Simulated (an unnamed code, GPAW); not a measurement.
# A Ag chain with two C atoms in line: relaxation, then transmission at several levels, part 3 of 4

Aim: the conductance of a Ag chain with two C atoms in line after relaxation, and whether geometry, basis or functional moves it most.

GPAW 26.7.0 and the unnamed code; unnamed-code plane waves; relaxation of the junction with the lead ends held (the session's first sound run).

So far, transmission at the Fermi level (one spin): step 3 (plane waves, PBE) 0.116. Also open channels of the lead at the Fermi level (one spin): step 3 1.

### Step 4. Double-zeta polarised basis

Localised orbitals split the wire into layers that couple to their neighbours alone, which is what the Green's function method needs; double zeta with polarisation is the usual level for numbers.

This step: GPAW LCAO, PAW setups; Landauer transmission from Green's functions with principal layers (ASE), zero bias (GPAW 26.7.0).

File run.py:

```python
import json
import numpy as np
from ase import Atoms
from ase.transport.calculators import TransportCalculator
from gpaw import GPAW, FermiDirac
from gpaw.lcao.tools import get_lcao_hamiltonian
from scipy.linalg import eigh

# The junction with lead layers at both ends, along the third cell vector
device = Atoms(
    ['Ag', 'Ag', 'Ag', 'Ag', 'Ag', 'Ag', 'Ag', 'C', 'C', 'Ag', 'Ag', 'Ag', 'Ag', 'Ag', 'Ag', 'Ag'],
    positions=[
        [4.50000, 4.50000, 1.33000],
        [4.50000, 4.50000, 3.99000],
        [4.50000, 4.50000, 6.65000],
        [4.50000, 4.50000, 9.31000],
        [4.50000, 4.50000, 11.97000],
        [3.94147, 4.08449, 14.58941],
        [4.77065, 4.66990, 17.20317],
        [4.57269, 4.54874, 19.21806],
        [4.45183, 4.56298, 20.46405],
        [4.28443, 4.72922, 22.47824],
        [4.98075, 4.00632, 25.09641],
        [4.50000, 4.50000, 27.71840],
        [4.50000, 4.50000, 30.37840],
        [4.50000, 4.50000, 33.03840],
        [4.50000, 4.50000, 35.69840],
        [4.50000, 4.50000, 38.35840]],
    cell=[[9.0, 0.0, 0.0], [0.0, 9.0, 0.0], [0.0, 0.0, 39.6884]],
    pbc=True)

# One principal layer of the lead: the first 4 atoms of the device
lead = Atoms(
    ['Ag', 'Ag', 'Ag', 'Ag'],
    positions=[
        [4.50000, 4.50000, 1.33000],
        [4.50000, 4.50000, 3.99000],
        [4.50000, 4.50000, 6.65000],
        [4.50000, 4.50000, 9.31000]],
    cell=[[9.0, 0.0, 0.0], [0.0, 9.0, 0.0], [0.0, 0.0, 10.64]],
    pbc=True)

settings = dict(mode='lcao', basis='dzp', xc='PBE', h=0.2,
                occupations=FermiDirac(0.1), maxiter=250,
                mixer=dict(beta=0.1, nmaxold=8, weight=100.0),
                convergence=dict(density=0.0001))
energies = np.arange(-2, 2 + 1e-9, 0.025)
eta = 0.0001
n1, n2 = 1, 1
# k and -k transmit alike, so half of the mesh across the current serves
mesh = [(i, j) for i in range(n1) for j in range(n2) if (i, j) <= (-i % n1, -j % n2)]
weights = np.array([1 if (i, j) == (-i % n1, -j % n2) else 2 for i, j in mesh]) / (n1 * n2)

# [... helper functions left out ...]
fermi_lead = ground_state(lead, (1, 1, 11), 'lead.txt')
fermi_device = ground_state(device, (1, 1, 2), 'device.txt')
# [... loop over the mesh left out, but for ...]
        # Shift the lead onto the potential of the device's first layer
        shift = ((H[:, 0, 0] - H0[:, 0, 0]) / S0[0, 0]).real.mean()
# [...]
kT = 8.617333e-5 * 300
bias = [0.1, 0.2, 0.5, 1.0, 1.5, 2.0]
# [... integrals and printing left out ...]
```

Command:

```console
OMP_NUM_THREADS=1 OPENBLAS_NUM_THREADS=1 python run.py
```

Numbers of over 12 decimals in the logs are rounded to 6 here.

Output:

```text
basis functions: device 404, principal layer 108
Fermi level: lead -3.7843 eV, device -3.9817 eV; lead shifted by -0.0016 eV
largest coupling past the next layer 3.56e-05 eV, largest misfit of the first layer 0.052 eV
  E-E_F (eV)   T (one spin)  channels
    -2.000    2.0715e-02    3.0000
    -1.975    1.7776e-02    3.0000
    -1.950    1.5133e-02    3.0000
    -1.925    1.2751e-02    3.0000
    -1.900    1.0609e-02    3.0000
    -1.875    8.6783e-03    3.0000
    -1.850    6.9161e-03    3.0000
    -1.825    5.2336e-03    3.0000
    -1.800    3.4241e-03    3.0000
    -1.775    1.0682e-03    1.0000
    -1.750    1.2348e-03    1.0000
    -1.725    1.3111e-03    1.0000
    -1.700    1.3282e-03    1.0000
    -1.675    1.2736e-03    1.0000
    -1.650    1.1077e-03    1.0000
    -1.625    7.3409e-04    1.0000
[...]
1.825    6.5258e-02    1.0000
     1.850    6.6361e-02    1.0000
     1.875    6.7529e-02    1.0000
     1.900    6.8765e-02    1.0000
     1.925    7.0070e-02    1.0000
     1.950    7.1445e-02    1.0000
     1.975    7.2894e-02    1.0000
     2.000    7.4416e-02    1.0000
conductance at 300 K: 0.14316 G0 a cell; thermopower 7.675 uV/K
current from the zero-bias T(E) at 0.1 V: 1.1066 uA
current from the zero-bias T(E) at 0.2 V: 2.1968 uA
current from the zero-bias T(E) at 0.5 V: 5.1387 uA
current from the zero-bias T(E) at 1.0 V: 13.904 uA
current from the zero-bias T(E) at 1.5 V: 29.529 uA
current from the zero-bias T(E) at 2.0 V: 35.433 uA
```

Numbers from this step:

* conductance: 0.1432 G₀
* thermopower: 7.675 μV/K
* largest coupling past the next principal layer: 3.56e-5 eV
* largest misfit of the first principal layer: 0.05208 eV
* shift that aligns the lead: -0.001574 eV
* basis functions of the junction: 404
* basis functions of a principal layer: 108
* transmission at the Fermi level (one spin): 0.1440

One spin. Transmission, zone mean against energy, zero at the Fermi level:

| energy (eV) | transmission, zone mean |
| --- | --- |
| -2.000 | 0.0207 |
| -1.900 | 0.0106 |
| -1.800 | 0.00342 |
| -1.700 | 0.00133 |
| -1.600 | 1.3e-8 |
| -1.500 | 1.6e-9 |
| -1.400 | 1.8e-9 |
| -1.300 | 1.4e-9 |
| -1.200 | 1.5e-9 |
| -1.100 | 0 |
| -1.000 | 0.00420 |
| -0.900 | 0.0787 |
| -0.800 | 0.458 |
| -0.700 | 0.994 |
| -0.600 | 0.720 |
| -0.500 | 0.484 |
| -0.400 | 0.422 |
| -0.325 | 0.552 |
| -0.300 | 0.161 |
| -0.200 | 0.139 |
| -0.125 | 0.155 |
| -0.100 | 0.155 |
| 0.000 | 0.144 |
| 0.100 | 0.125 |
| 0.200 | 0.106 |
| 0.300 | 0.0907 |
| 0.400 | 0.0786 |
| 0.500 | 0.0700 |
| 0.600 | 0.0639 |
| 0.700 | 0.0598 |
| 0.800 | 0.0570 |
| 0.900 | 0.0552 |
| 1.000 | 0.0541 |
| 1.100 | 0.0536 |
| 1.200 | 0.0535 |
| 1.300 | 0.0538 |
| 1.400 | 0.0546 |
| 1.500 | 0.0560 |
| 1.600 | 0.0579 |
| 1.700 | 0.0606 |
| 1.800 | 0.0642 |
| 1.900 | 0.0688 |
| 2.000 | 0.0744 |

Crossings of the lead's bands, unfolded to its shortest repeat. Open channels, zone mean against energy, zero at the Fermi level:

| energy (eV) | open channels, zone mean |
| --- | --- |
| -2.000 | 3 |
| -1.900 | 3 |
| -1.800 | 3 |
| -1.700 | 1 |
| -1.600 | 0 |
| -1.500 | 0 |
| -1.400 | 0 |
| -1.300 | 0 |
| -1.200 | 0 |
| -1.100 | 0 |
| -1.000 | 1 |
| -0.900 | 1 |
| -0.800 | 1 |
| -0.700 | 1 |
| -0.600 | 1 |
| -0.500 | 1 |
| -0.400 | 1 |
| -0.300 | 1 |
| -0.200 | 1 |
| -0.100 | 1 |
| 0.000 | 1 |
| 0.100 | 1 |
| 0.200 | 1 |
| 0.300 | 1 |
| 0.400 | 1 |
| 0.500 | 1 |
| 0.600 | 1 |
| 0.700 | 1 |
| 0.800 | 1 |
| 0.900 | 1 |
| 1.000 | 1 |
| 1.100 | 1 |
| 1.200 | 1 |
| 1.300 | 1 |
| 1.400 | 1 |
| 1.500 | 1 |
| 1.600 | 1 |
| 1.700 | 1 |
| 1.800 | 1 |
| 1.900 | 1 |
| 2.000 | 1 |

Not self-consistent under bias; the bias window is split evenly. Current through one cell, from the zero-bias transmission against bias:

| bias (V) | current through one cell, from the zero-bias transmission (μA) |
| --- | --- |
| 0.100 | 1.11 |
| 0.200 | 2.20 |
| 0.500 | 5.14 |
| 1.000 | 13.9 |
| 1.500 | 29.5 |
| 2.000 | 35.4 |

Transmission of the three most open eigenchannels against energy, zero at the Fermi level:

| energy (eV) | channel 1 | channel 2 | channel 3 |
| --- | --- | --- | --- |
| -2.000 | 0.0130 | 0.00567 | 0.00206 |
| -1.900 | 0.00586 | 0.00272 | 0.00203 |
| -1.800 | 0.00171 | 0.00108 | 6.4e-4 |
| -1.700 | 0.00133 | 1.5e-9 | 0 |
| -1.600 | 1.2e-8 | 1.6e-9 | 0 |
| -1.500 | 1.6e-9 | 0 | 0 |
| -1.400 | 1.8e-9 | 0 | 0 |
| -1.300 | 1.4e-9 | 0 | 0 |
| -1.200 | 1.5e-9 | 0 | 0 |
| -1.100 | 0 | 0 | 0 |
| -1.000 | 0.00420 | 9.4e-11 | 0 |
| -0.900 | 0.0787 | 1.2e-9 | 0 |
| -0.800 | 0.458 | 1.4e-9 | 0 |
| -0.700 | 0.994 | 1.4e-9 | 0 |
| -0.600 | 0.720 | 1.5e-9 | 0 |
| -0.500 | 0.484 | 1.5e-9 | 0 |
| -0.400 | 0.422 | 1.5e-9 | 0 |
| -0.300 | 0.161 | 1.5e-9 | 0 |
| -0.200 | 0.139 | 1.5e-9 | 0 |
| -0.100 | 0.155 | 1.5e-9 | 0 |
| 0.000 | 0.144 | 1.5e-9 | 0 |
| 0.100 | 0.125 | 1.6e-9 | 0 |
| 0.200 | 0.106 | 1.6e-9 | 0 |
| 0.300 | 0.0907 | 1.6e-9 | 0 |
| 0.400 | 0.0786 | 1.6e-9 | 0 |
| 0.500 | 0.0700 | 1.6e-9 | 0 |
| 0.600 | 0.0639 | 1.6e-9 | 0 |
| 0.700 | 0.0598 | 1.6e-9 | 0 |
| 0.800 | 0.0570 | 1.6e-9 | 0 |
| 0.900 | 0.0552 | 1.6e-9 | 0 |
| 1.000 | 0.0541 | 1.6e-9 | 0 |
| 1.100 | 0.0536 | 1.6e-9 | 0 |
| 1.200 | 0.0535 | 1.6e-9 | 0 |
| 1.300 | 0.0538 | 1.6e-9 | 0 |
| 1.400 | 0.0546 | 1.6e-9 | 0 |
| 1.500 | 0.0560 | 1.6e-9 | 0 |
| 1.600 | 0.0579 | 1.6e-9 | 0 |
| 1.700 | 0.0606 | 1.6e-9 | 0 |
| 1.800 | 0.0642 | 1.6e-9 | 0 |
| 1.900 | 0.0688 | 1.5e-9 | 0 |
| 2.000 | 0.0744 | 1.5e-9 | 0 |

At the Fermi level T is 0.144 against 0.116 in plane waves. Couplings past the next layer reach 3.6e-5 eV, small enough to drop; the matrix elements of the cell's first layer differ from the bulk lead's by up to 0.052 eV. That layer keeps its own values in the calculation, and only beyond it is the lead taken as perfect. The Fermi levels of lead and junction count from different zeros of potential, one for each periodic cell; with both set to zero, the small remaining shift is what aligns them. By hand: G = 0.1432 × 77.48 μS = 11.1 μS, a resistance of 90.2 kΩ; at 0.1 V a linear junction would pass 1.11 μA, and the integral over the bias window gives 1.11 μA. Mott's formula, S = -(π²/3)(k_B²T/e) d ln T/dE, has the prefactor 7.33 μV/K·eV at 300 K; T = 0.1480 at -0.025 eV and 0.1397 at 0.025 eV give a slope of -1.15 per eV and S = 8.46 μV/K, beside 7.67 μV/K from the thermal integral, which interpolates the same grid.

### Step 5. Single-zeta polarised basis

One radial function a shell plus polarisation makes the matrices smaller; the question is what that costs.

Changes to run.py since step 4:

```diff
@@ -42,3 +42,3 @@
 
-settings = dict(mode='lcao', basis='dzp', xc='PBE', h=0.2,
+settings = dict(mode='lcao', basis='szp(dzp)', xc='PBE', h=0.2,
                 occupations=FermiDirac(0.1), maxiter=250,
```

Output:

```text
basis functions: device 228, principal layer 60
Fermi level: lead -3.7331 eV, device -3.9904 eV; lead shifted by -0.0014 eV
largest coupling past the next layer 3.56e-05 eV, largest misfit of the first layer 0.056 eV
  E-E_F (eV)   T (one spin)  channels
    -2.000    1.3386e-02    3.0000
    -1.975    1.1727e-02    3.0000
    -1.950    1.0199e-02    3.0000
[...]
1.975    7.0223e-02    1.0000
     2.000    7.1908e-02    1.0000
conductance at 300 K: 0.12914 G0 a cell; thermopower 8.47 uV/K
current from the zero-bias T(E) at 0.1 V: 0.99865 uA
current from the zero-bias T(E) at 0.2 V: 1.985 uA
current from the zero-bias T(E) at 0.5 V: 4.6909 uA
current from the zero-bias T(E) at 1.0 V: 12.389 uA
current from the zero-bias T(E) at 1.5 V: 26.954 uA
current from the zero-bias T(E) at 2.0 V: 32.014 uA
```

Numbers from this step:

| Quantity | Value |
| --- | --- |
| conductance | 0.1291 G₀ |
| thermopower | 8.470 μV/K |
| largest misfit of the first principal layer | 0.05588 eV |
| shift that aligns the lead | -0.001369 eV |
| basis functions of the junction | 228 |
| basis functions of a principal layer | 60 |
| transmission at the Fermi level (one spin) | 0.1298 |

One spin. The transmission, zone mean by energy, zero at the Fermi level:

| energy (eV) | transmission, zone mean |
| --- | --- |
| -2.000 | 0.0134 |
| -1.900 | 0.00758 |
| -1.800 | 0.00417 |
| -1.700 | 0.00169 |
| -1.600 | 0.00126 |
| -1.500 | 2.4e-10 |
| -1.400 | 1.0e-9 |
| -1.300 | 1.5e-10 |
| -1.200 | 1.7e-10 |
| -1.100 | 4.8e-11 |
| -1.000 | 0.00227 |
| -0.900 | 0.0453 |
| -0.800 | 0.381 |
| -0.700 | 0.994 |
| -0.600 | 0.648 |
| -0.500 | 0.428 |
| -0.400 | 0.396 |
| -0.350 | 0.515 |
| -0.300 | 0.0405 |
| -0.200 | 0.135 |
| -0.125 | 0.143 |
| -0.100 | 0.142 |
| 0.000 | 0.130 |
| 0.100 | 0.112 |
| 0.200 | 0.0945 |
| 0.300 | 0.0800 |
| 0.400 | 0.0691 |
| 0.500 | 0.0613 |
| 0.600 | 0.0560 |
| 0.700 | 0.0524 |
| 0.800 | 0.0501 |
| 0.900 | 0.0488 |
| 1.000 | 0.0481 |
| 1.100 | 0.0479 |
| 1.200 | 0.0481 |
| 1.300 | 0.0487 |
| 1.400 | 0.0498 |
| 1.500 | 0.0514 |
| 1.600 | 0.0537 |
| 1.700 | 0.0567 |
| 1.800 | 0.0607 |
| 1.900 | 0.0657 |
| 2.000 | 0.0719 |

The conductance, 0.129 G₀, lies 10 % below that of the dzp run.

### Step 6. GPAW, sz: basis = "sz(dzp)"

The minimal basis is the cheapest rung: no second zeta and no polarisation.

Changes to run.py since step 5:

```diff
@@ -42,3 +42,3 @@
 
-settings = dict(mode='lcao', basis='szp(dzp)', xc='PBE', h=0.2,
+settings = dict(mode='lcao', basis='sz(dzp)', xc='PBE', h=0.2,
                 occupations=FermiDirac(0.1), maxiter=250,
```

Output:

```text
basis functions: device 176, principal layer 48
Fermi level: lead -3.7330 eV, device -4.0277 eV; lead shifted by -0.0021 eV
largest coupling past the next layer 3.59e-05 eV, largest misfit of the first layer 0.029 eV
  E-E_F (eV)   T (one spin)  channels
    -2.000    6.7711e-02    3.0000
    -1.975    4.9886e-02    3.0000
    -1.950    4.0226e-02    3.0000
[...]
1.975    8.2390e-02    1.0000
     2.000    8.4317e-02    1.0000
conductance at 300 K: 0.16209 G0 a cell; thermopower 13.09 uV/K
current from the zero-bias T(E) at 0.1 V: 1.2562 uA
current from the zero-bias T(E) at 0.2 V: 2.5144 uA
current from the zero-bias T(E) at 0.5 V: 6.266 uA
current from the zero-bias T(E) at 1.0 V: 17.619 uA
current from the zero-bias T(E) at 1.5 V: 29.387 uA
current from the zero-bias T(E) at 2.0 V: 30.872 uA
```

Numbers from this step:

- conductance: 0.1621 G₀
- thermopower: 13.09 μV/K
- largest coupling past the next principal layer: 3.59e-5 eV
- largest misfit of the first principal layer: 0.02935 eV
- shift that aligns the lead: -0.002150 eV
- basis functions of the junction: 176
- basis functions of a principal layer: 48
- transmission at the Fermi level (one spin): 0.1620

One spin. Transmission, zone mean against energy, zero at the Fermi level:

| energy (eV) | transmission, zone mean |
| --- | --- |
| -2.000 | 0.0677 |
| -1.800 | 0.0155 |
| -1.600 | 0.00327 |
| -1.400 | 2.1e-9 |
| -1.200 | 1.4e-11 |
| -1.000 | 2.6e-4 |
| -0.800 | 0.0286 |
| -0.600 | 0.733 |
| -0.525 | 0.989 |
| -0.400 | 0.840 |
| -0.250 | 0.220 |
| -0.200 | 0.216 |
| 0.000 | 0.162 |
| 0.200 | 0.110 |
| 0.400 | 0.0782 |
| 0.600 | 0.0627 |
| 0.800 | 0.0562 |
| 1.000 | 0.0544 |
| 1.200 | 0.0553 |
| 1.400 | 0.0581 |
| 1.600 | 0.0631 |
| 1.800 | 0.0712 |
| 2.000 | 0.0843 |

The conductance, 0.162 G₀, lies 13 % above that of the dzp run.

### Step 7. revPBE in the dzp basis: xc = "revPBE"

Back in the dzp basis, the functional changes from PBE to revPBE, to set the spread between functionals beside that between bases.

Changes to run.py since step 6:

```diff
@@ -42,3 +42,3 @@
 
-settings = dict(mode='lcao', basis='sz(dzp)', xc='PBE', h=0.2,
+settings = dict(mode='lcao', basis='dzp', xc='revPBE', h=0.2,
                 occupations=FermiDirac(0.1), maxiter=250,
```

Output:

```text
basis functions: device 404, principal layer 108
Fermi level: lead -3.6275 eV, device -3.8312 eV; lead shifted by -0.0005 eV
largest coupling past the next layer 3.58e-05 eV, largest misfit of the first layer 0.048 eV
  E-E_F (eV)   T (one spin)  [channel counts left out]
    -2.000    1.3714e-02
    -1.975    1.1316e-02
    -1.950    9.1589e-03
[...]
1.975    7.4734e-02
     2.000    7.6323e-02
conductance at 300 K: 0.14246 G0 a cell; thermopower 7.807 uV/K
current from the zero-bias T(E) at 0.1 V: 1.1015 uA
current from the zero-bias T(E) at 0.2 V: 2.1882 uA
current from the zero-bias T(E) at 0.5 V: 5.1314 uA
current from the zero-bias T(E) at 1.0 V: 13.69 uA
current from the zero-bias T(E) at 1.5 V: 29.187 uA
current from the zero-bias T(E) at 2.0 V: 35.349 uA
```

This step gave:

```yaml
conductance: 0.1425 G₀
thermopower: 7.807 μV/K
largest_coupling_past_the_next_principal_layer: 3.58e-5 eV
largest_misfit_of_the_first_principal_layer: 0.04764 eV
shift_that_aligns_the_lead: -5.34e-4 eV
basis_functions_of_the_junction: 404
basis_functions_of_a_principal_layer: 108
transmission_at_the_fermi_level_one_spin: 0.1432
```

One spin. Transmission, zone mean against energy, zero at the Fermi level:

| energy (eV) | transmission, zone mean |
| --- | --- |
| -2.000 | 0.0137 |
| -1.900 | 0.00539 |
| -1.800 | 0.00111 |
| -1.700 | 7.2e-4 |
| -1.600 | 1.6e-9 |
| -1.500 | 1.7e-9 |
| -1.400 | 2.8e-9 |
| -1.300 | 1.5e-9 |
| -1.200 | 1.5e-9 |
| -1.100 | 1.4e-9 |
| -1.000 | 0.00519 |
| -0.900 | 0.0845 |
| -0.800 | 0.487 |
| -0.700 | 0.995 |
| -0.600 | 0.700 |
| -0.500 | 0.475 |
| -0.400 | 0.422 |
| -0.325 | 0.541 |
| -0.300 | 0.0694 |
| -0.200 | 0.142 |
| -0.125 | 0.156 |
| -0.100 | 0.155 |
| 0.000 | 0.143 |
| 0.100 | 0.125 |
| 0.200 | 0.106 |
| 0.300 | 0.0909 |
| 0.400 | 0.0791 |
| 0.500 | 0.0706 |
| 0.600 | 0.0647 |
| 0.700 | 0.0606 |
| 0.800 | 0.0579 |
| 0.900 | 0.0562 |
| 1.000 | 0.0552 |
| 1.100 | 0.0547 |
| 1.200 | 0.0546 |
| 1.300 | 0.0550 |
| 1.400 | 0.0558 |
| 1.500 | 0.0572 |
| 1.600 | 0.0593 |
| 1.700 | 0.0620 |
| 1.800 | 0.0657 |
| 1.900 | 0.0704 |
| 2.000 | 0.0763 |

The conductance, 0.142 G₀, lies 0.5 % below that of the dzp run.

### Step 8. The structure as built: geometry = "as built"

The dzp basis with PBE on the structure as first built shows what the relaxation was worth.

Changes to run.py since step 7:

```diff
@@ -17,8 +17,8 @@
         [4.50000, 4.50000, 11.97000],
-        [3.94147, 4.08449, 14.58941],
-        [4.77065, 4.66990, 17.20317],
-        [4.57269, 4.54874, 19.21806],
-        [4.45183, 4.56298, 20.46405],
-        [4.28443, 4.72922, 22.47824],
-        [4.98075, 4.00632, 25.09641],
+        [4.50000, 4.50000, 14.63000],
+        [4.50000, 4.50000, 17.29000],
+        [4.50000, 4.50000, 19.20420],
+        [4.50000, 4.50000, 20.48420],
+        [4.50000, 4.50000, 22.39840],
+        [4.50000, 4.50000, 25.05840],
         [4.50000, 4.50000, 27.71840],
@@ -42,3 +42,3 @@
 
-settings = dict(mode='lcao', basis='dzp', xc='revPBE', h=0.2,
+settings = dict(mode='lcao', basis='dzp', xc='PBE', h=0.2,
                 occupations=FermiDirac(0.1), maxiter=250,
```

Output:

```text
basis functions: device 404, principal layer 108
Fermi level: lead -3.7843 eV, device -4.0240 eV; lead shifted by 0.0002 eV
largest coupling past the next layer 3.56e-05 eV, largest misfit of the first layer 0.084 eV
  E-E_F (eV)   T (one spin)  channels
    -2.000    1.3655e-01    3.0000
    -1.975    1.2444e-01    3.0000
    -1.950    1.1284e-01    3.0000
[...]
1.975    4.0062e-02    1.0000
     2.000    3.9797e-02    1.0000
conductance at 300 K: 0.21521 G0 a cell; thermopower 15.05 uV/K
current from the zero-bias T(E) at 0.1 V: 1.6697 uA
current from the zero-bias T(E) at 0.2 V: 3.3531 uA
current from the zero-bias T(E) at 0.5 V: 8.6804 uA
current from the zero-bias T(E) at 1.0 V: 21.81 uA
current from the zero-bias T(E) at 1.5 V: 35.982 uA
current from the zero-bias T(E) at 2.0 V: 38.927 uA
```

Numbers from this step:

* conductance: 0.2152 G₀
* thermopower: 15.05 μV/K
* largest coupling past the next principal layer: 3.56e-5 eV
* largest misfit of the first principal layer: 0.08421 eV
* shift that aligns the lead: 2.36e-4 eV
* transmission at the Fermi level (one spin): 0.2145

The conductance, 0.215 G₀, lies 50 % above that of the dzp run.

### Step 9. Cost and result by level

Times are wall times on the hardware named with each run. The runs compared:

| no. | run | conductance (G₀) | time | memory (GiB) |
| --- | --- | --- | --- | --- |
| 1 | pw PBE | 0.1154 | 53 s | 4.7 |
| 2 | dzp | 0.1432 | – | – |
| 3 | szp | 0.1291 | – | – |
| 4 | sz | 0.1621 | – | – |
| 5 | dzp revPBE | 0.1425 | – | – |
| 6 | asbuilt | 0.2152 | – | – |

[end of part 3 of 4]

[Logs are printed without paths, hosts, clocks, repeated set-up lines and the standing remarks that a program may print on its own settings, such as how far it seeks lower states.]

[Hosts, paths, dates, database ids (printed as entryN), source tags and the programs' standing remarks are cut or masked in the printed files.]
